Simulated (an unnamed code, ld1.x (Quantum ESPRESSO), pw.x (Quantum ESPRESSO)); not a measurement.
H (Z = 1): does the PAW potential hold in the solid?

| Property | Result |
| --- | --- |
| Element | H (Z = 1) |
| Generator | ld1.x (Quantum ESPRESSO) 7.5 |
| Type | PAW |
| Functional | PBE |
| Relativity | scalar-relativistic |
| Frozen core | none |
| Valence charge | 1 |
| Reference configuration | 1s1 |
| Partial waves | 1s (bound): rcut 1.15, rcutus 1.60 bohr; 1s channel at 0.15 Ry: rcut 1.15, rcutus 1.60 bohr; 2p channel at -0.1 Ry: rcut 1.25, rcutus 1.55 bohr |
| Local potential | all-electron potential smoothed inside 1.25 bohr (lloc = -1) |
| Core correction | none |
| Augmentation charge | PSQ, inside the norm-conserving radii |

Crystal test: diamond H in pw.x 7.5, no spin, 15³ k-points, Fermi–Dirac smearing 0.01 Ry, cutoffs 40/360 Ry. The reference is all-electron LAPW (unnamed code) with the same functional, mesh and smearing; V0 and B0 come from Birch–Murnaghan fits to the pressures at five volumes. Errors are pseudo minus all-electron; Δ is the rms difference of the E(V) curves that follow from these fits, minima aligned, over ±6 % about the mean V0. Mesh and smearing are coarse, so the numbers serve the comparison and aren't converged zero-temperature values; the lattice is a test structure that the element need not adopt.

All-electron: a0 = 3.013 Å (V0 = 3.42 Å³/atom), B0 = 91.2 GPa.

**Question.** How far does the potential miss the all-electron equation of state?

**Answer.** mean pressure error (GPa): +0.17; a0 (Å): 3.015; a0 error (%): +0.06; B0 error (%): -0.1; Δ (meV/atom): 0.1. The largest radius (1.60 bohr) exceeds half the bond length (1.23 bohr), so the spheres overlap, which is one possible source of error among others.

| V (Å³/atom) | P all-electron (GPa) | P pseudo (GPa) |
| --- | --- | --- |
| 3.256 | 4.83 | 5.03 |
| 3.341 | 2.18 | 2.37 |
| 3.427 | -0.21 | -0.03 |
| 3.513 | -2.36 | -2.19 |
| 3.598 | -4.29 | -4.14 |

**Question.** At the middle volume, how do free energy and pressure move when the wave cutoff is lowered (ecutrho held at 360 Ry)?

**Answer.**

| cutoff (Ry) | shift of F (meV/atom) | shift of P (GPa) |
| --- | --- | --- |
| 18 | +3.7 | -0.61 |
| 24 | +0.6 | +0.00 |
| 32 | +0.3 | -0.03 |

Input at the middle volume:

```
&control
  calculation='scf', prefix='x', pseudo_dir='./', outdir='./tmp', tstress=.true., disk_io='none'
/
&system
  ibrav=0, nat=2, ntyp=1, ecutwfc=40, ecutrho=360, nbnd=8,
  occupations='smearing', smearing='fd', degauss=0.01
/
&electrons
  conv_thr=1e-09, mixing_beta=0.4, electron_maxstep=70
/
ATOMIC_SPECIES
H 1.0 H.UPF
CELL_PARAMETERS angstrom
  0.00000000 1.50766447 1.50766447
  1.50766447 0.00000000 1.50766447
  1.50766447 1.50766447 0.00000000
ATOMIC_POSITIONS crystal
H 0.0000 0.0000 0.0000
H 0.2500 0.2500 0.2500
K_POINTS automatic
15 15 15 0 0 0
```

```bash
pw.x < H.scf.in > H.scf.out
```

Lines of the output:

```
Message from routine setup:
     using ibrav=0 with symmetry is DISCOURAGED, use correct ibrav instead
     lattice parameter (alat)  =       4.0292  a.u.
     unit-cell volume          =      46.2531 (a.u.)^3
     number of electrons       =         2.00
     number of Kohn-Sham states=            8
     kinetic-energy cutoff     =      40.0000  Ry
     charge density cutoff     =     360.0000  Ry
     scf convergence threshold =      1.0E-09
     Exchange-correlation= SLA  PW   PBX  PBC
     number of k points=   120  Fermi-Dirac smearing, width (Ry)=  0.0100
     iteration #  1     ecut=    40.00 Ry     beta= 0.40
     total energy              =      -2.21882930 Ry
     estimated scf accuracy    <       0.00506989 Ry
     iteration #  2     ecut=    40.00 Ry     beta= 0.40
     total energy              =      -2.21905138 Ry
     estimated scf accuracy    <       0.00181758 Ry
     iteration #  3     ecut=    40.00 Ry     beta= 0.40
     total energy              =      -2.21907696 Ry
     estimated scf accuracy    <       0.00000124 Ry
     iteration #  4     ecut=    40.00 Ry     beta= 0.40
     total energy              =      -2.21907910 Ry
     estimated scf accuracy    <       0.00000332 Ry
     iteration #  5     ecut=    40.00 Ry     beta= 0.40
     the Fermi energy is     2.5930 ev
!    total energy              =      -2.21907925 Ry
     estimated scf accuracy    <          4.9E-10 Ry
     smearing contrib. (-TS)   =      -0.00031907 Ry
     The total energy is F=E-TS. E is the sum of the following terms:
     one-electron contribution =       0.89218801 Ry
     hartree contribution      =       0.12505879 Ry
     xc contribution           =      -1.34493638 Ry
     ewald contribution        =      -1.89071962 Ry
     one-center paw contrib.   =      -0.00035098 Ry
     convergence has been achieved in   5 iterations
          total   stress  (Ry/bohr**3)                   (kbar)     P=       -0.33
     Message from routine punch:
     Nothing written, as per user request (disk_io='none')
```

The run at the middle volume (120 k-points, 5 iterations) took about 2.5 s on one core of a shared host (Intel(R) Xeon(R) 6975P-C, 192 threads, 1512 GiB, load 99).
